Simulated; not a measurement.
## V started on a Be site in zincblende BeSe, 64 atoms, charge 0

These are results of DFT, PBEsol, PAW, plane waves, not measurements.

Command:

```sh
dft run in.yaml --threads 8 --pin off --max-ram 118750MiB --runs-dir r --events-out ev --progress --plain --backend cuda --devices 0, --max-vram 170GiB
```

The input less its lattice and atoms (starting moments on atoms near the defect: 1 μB in all):

```yaml
crystal:
  symmetry: { detect: false }
kpoints:
  mp_grid: { grid: [1, 1, 1], shift: [0.25, 0.25, 0.25] }
hamiltonian:
  xc: pbesol
magnetization:
  spin_polarized: true
scf:
  occupations: { method: fermi_dirac, width: 0.01 }
relax:
  f_tol: 0.03
  max_steps: 80
  escape_saddle: false
  adjacent_minimum: "off"
output:
  forces: true
  eigenvalues: true
  populations: true
```

Start:

```xyz
64
Lattice="10.2576 0.0000 0.0000 0.0000 10.2576 0.0000 0.0000 0.0000 10.2576" Properties=species:S:1:pos:R:3 pbc="T T T"
Be    0.0009    0.0151   10.2257
Be    0.0147    0.0073    5.1192
Be   10.2492    5.1419    0.0260
Be   10.2478    5.1284    5.0980
Be    5.1326    0.0000   10.2488
Be    5.1289    0.0090    5.1014
Be    5.1149    5.1560    0.0125
Be    2.5658    2.5836    0.0076
Be    2.5780    2.5316    5.1207
Be    2.5351    7.6872   10.2461
Be    2.5302    7.7115    5.1419
Be    7.6969    2.5383   10.2463
Be    7.6825    2.5532    5.1374
Be    7.6832    7.7168   10.2211
Be    7.6841    7.6659    5.1418
Be    2.5753    0.0009    2.5987
Be    2.5693   10.2397    7.6875
Be    2.5854    5.1029    2.5741
Be    2.5437    5.1339    7.7479
Be    7.6920    0.0037    2.5709
Be    7.6782    0.0086    7.7270
Be    7.7486    5.1435    2.5690
Be    7.6478    5.1253    7.6637
Be    0.0061    2.5360    2.5449
Be   10.2543    2.5252    7.7428
Be    0.0007    7.6770    2.5879
Be   10.2431    7.6701    7.7027
Be    5.1458    2.5538    2.5532
Be    5.1402    2.5670    7.6724
Be    5.0919    7.6726    2.5553
Be    5.1060    7.6963    7.6769
V     5.1238    5.1330    5.1400
Se    1.2566    1.2373    1.2814
Se    1.2837    1.2777    6.3743
Se    1.2882    6.4213    1.2901
Se    1.2768    6.4300    6.3795
Se    6.4158    1.3014    1.2844
Se    6.3847    1.2573    6.4528
Se    6.4080    6.3958    1.2762
Se    6.4275    6.4459    6.3862
Se    3.8540    3.8154    1.3221
Se    3.8433    3.8486    6.4223
Se    3.8392    8.9856    1.2684
Se    3.8715    8.9487    6.4241
Se    9.0047    3.8766    1.2988
Se    8.9688    3.8575    6.3783
Se    8.9991    8.9898    1.2701
Se    8.9702    8.9842    6.4003
Se    3.8680    1.3129    3.8531
Se    3.8470    1.2935    8.9579
Se    3.8269    6.4601    3.8497
Se    3.8227    6.4157    8.9835
Se    8.9706    1.2662    3.8479
Se    9.0003    1.2726    9.0004
Se    8.9768    6.4068    3.8299
Se    8.9571    6.4298    8.9770
Se    1.2844    3.8678    3.8824
Se    1.3058    3.8620    9.0105
Se    1.2975    8.9686    3.8545
Se    1.2485    8.9535    8.9802
Se    6.4247    3.8251    3.8434
Se    6.3887    3.8416    8.9531
Se    6.4201    8.9555    3.8260
Se    6.4162    8.9741    8.9621
```

Steps:

| step | energy less the first (eV) | largest force component (eV/Å) |
| --- | --- | --- |
| start | 0.000 | 1.972 |
| 1 | -1.161 | 0.478 |
| 2 | -1.239 | 0.296 |
| 3 | -1.262 | 0.075 |
| 4 | -1.266 | 0.017 |

A structure on the way, about -1.16 eV from the start:

```xyz
64
Lattice="10.2576 0.0000 0.0000 0.0000 10.2576 0.0000 0.0000 0.0000 10.2576" Properties=species:S:1:pos:R:3 pbc="T T T"
Be   10.2527    0.0059   10.2554
Be   10.2551    0.0046    5.1265
Be   10.2486    5.1292    0.0147
Be    0.0004    5.1098    5.1122
Be    5.1225   10.2559   10.2519
Be    5.1298    0.0038    5.1245
Be    5.1336    5.1416    0.0032
Be    2.5581    2.5837   10.2574
Be    2.5178    2.4942    5.1098
Be    2.5443    7.6959   10.2481
Be    2.5103    7.7103    5.1427
Be    7.6882    2.5464   10.2477
Be    7.7316    2.5485    5.1315
Be    7.6955    7.6939   10.2449
Be    7.7336    7.7464    5.1314
Be    2.5545   10.2473    2.5618
Be    2.5633   10.2504    7.6989
Be    2.5378    5.1024    2.5406
Be    2.5398    5.1282    7.7422
Be    7.6979   10.2544    2.5613
Be    7.6811    0.0026    7.7003
Be    7.7438    5.1385    2.5480
Be    7.7166    5.1187    7.7180
Be   10.2531    2.5520    2.5426
Be   10.2490    2.5399    7.7082
Be   10.2551    7.6865    2.5602
Be   10.2551    7.6921    7.7049
Be    5.1147    2.5172    2.5174
Be    5.1378    2.5335    7.7119
Be    5.1174    7.7157    2.5424
Be    5.1035    7.7534    7.7114
V     5.1533    5.1422    5.1764
Se    1.2782    1.2833    1.2765
Se    1.2620    1.2507    6.4207
Se    1.2758    6.4178    1.2694
Se    1.2706    6.4038    6.4192
Se    6.4212    1.2665    1.2641
Se    6.4186    1.2891    6.4154
Se    6.4092    6.4075    1.2849
Se    6.5367    6.5509    6.5065
Se    3.8490    3.8451    1.2861
Se    3.7438    3.7319    6.4618
Se    3.8388    8.9880    1.2646
Se    3.8353    8.9790    6.4124
Se    8.9824    3.8440    1.2694
Se    8.9861    3.8480    6.4214
Se    8.9735    8.9758    1.2787
Se    8.9998    9.0058    6.4291
Se    3.8442    1.2680    3.8464
Se    3.8277    1.2807    8.9902
Se    3.7644    6.4820    3.7685
Se    3.8463    6.4210    8.9810
Se    8.9838    1.2715    3.8324
Se    8.9842    1.2789    8.9832
Se    8.9838    6.4175    3.8461
Se    8.9902    6.4202    8.9871
Se    1.2777    3.8363    3.8472
Se    1.2698    3.8446    8.9873
Se    1.2729    8.9831    3.8463
Se    1.2732    8.9824    8.9787
Se    6.4670    3.7454    3.7583
Se    6.4128    3.8432    8.9685
Se    6.4143    8.9902    3.8400
Se    6.4276    8.9901    8.9979
```

End:

```
Be V Se
1.0
    10.25764    0.00000    0.00000
     0.00000   10.25764    0.00000
     0.00000    0.00000   10.25764
Be V Se
31 1 32
Direct
  0.99940 0.99951 0.99961
  0.00046 0.00050 0.49975
  0.00049 0.49964 0.00087
  0.99923 0.49931 0.49932
  0.49956 0.00052 0.00078
  0.49927 0.99932 0.49931
  0.49929 0.49938 0.99938
  0.24908 0.24930 0.99933
  0.24563 0.24564 0.49807
  0.24927 0.74918 0.99918
  0.24716 0.75107 0.49896
  0.74907 0.24937 0.99913
  0.75110 0.24731 0.49888
  0.74964 0.74970 0.00047
  0.75529 0.75548 0.49894
  0.24913 0.99903 0.24920
  0.24932 0.99922 0.74941
  0.24631 0.49816 0.24652
  0.24706 0.49874 0.75122
  0.74921 0.99931 0.24944
  0.74956 0.00029 0.74977
  0.75099 0.49889 0.24753
  0.75528 0.49916 0.75534
  0.99907 0.24919 0.24915
  0.99904 0.24933 0.74934
  0.99922 0.74920 0.24938
  0.00026 0.74970 0.74980
  0.49808 0.24613 0.24625
  0.49864 0.24706 0.75118
  0.49880 0.75102 0.24751
  0.49888 0.75542 0.75523
  0.50842 0.50814 0.50969
  0.12468 0.12474 0.12481
  0.12344 0.12350 0.62529
  0.12386 0.62513 0.12392
  0.12462 0.62450 0.62464
  0.62506 0.12380 0.12382
  0.62449 0.12477 0.62459
  0.62445 0.62450 0.12486
  0.64441 0.64465 0.64408
  0.37443 0.37450 0.12409
  0.36456 0.36458 0.63000
  0.37439 0.87572 0.12361
  0.37469 0.87461 0.62475
  0.87564 0.37441 0.12359
  0.87448 0.37487 0.62479
  0.87483 0.87491 0.12517
  0.87837 0.87843 0.62563
  0.37431 0.12380 0.37445
  0.37432 0.12350 0.87618
  0.36560 0.62995 0.36585
  0.37477 0.62460 0.87443
  0.87586 0.12356 0.37454
  0.87479 0.12503 0.87497
  0.87448 0.62474 0.37480
  0.87839 0.62556 0.87856
  0.12382 0.37439 0.37450
  0.12332 0.37445 0.87604
  0.12348 0.87583 0.37452
  0.12498 0.87492 0.87499
  0.62981 0.36538 0.36558
  0.62452 0.37486 0.87441
  0.62464 0.87465 0.37478
  0.62550 0.87835 0.87856
```

The run converged.

Time: 7.2 s of wall time on one NVIDIA GB200 with 8 processor threads, on a host shared with other runs; peak host memory 2.1 GiB.

Q: How much energy did the relaxation gain, and which atom moved most?

A: 1.27 eV in 4 steps, from a start with small random displacements; atom 40 (Se) moved 0.33 Å, the median atom 0.04 Å (drift of the whole cell removed).

The moment started at 1 μB and ended at 3.0 μB; no other spin state is shown. The one k point has no symmetry partners, which can distort the end along one axis.
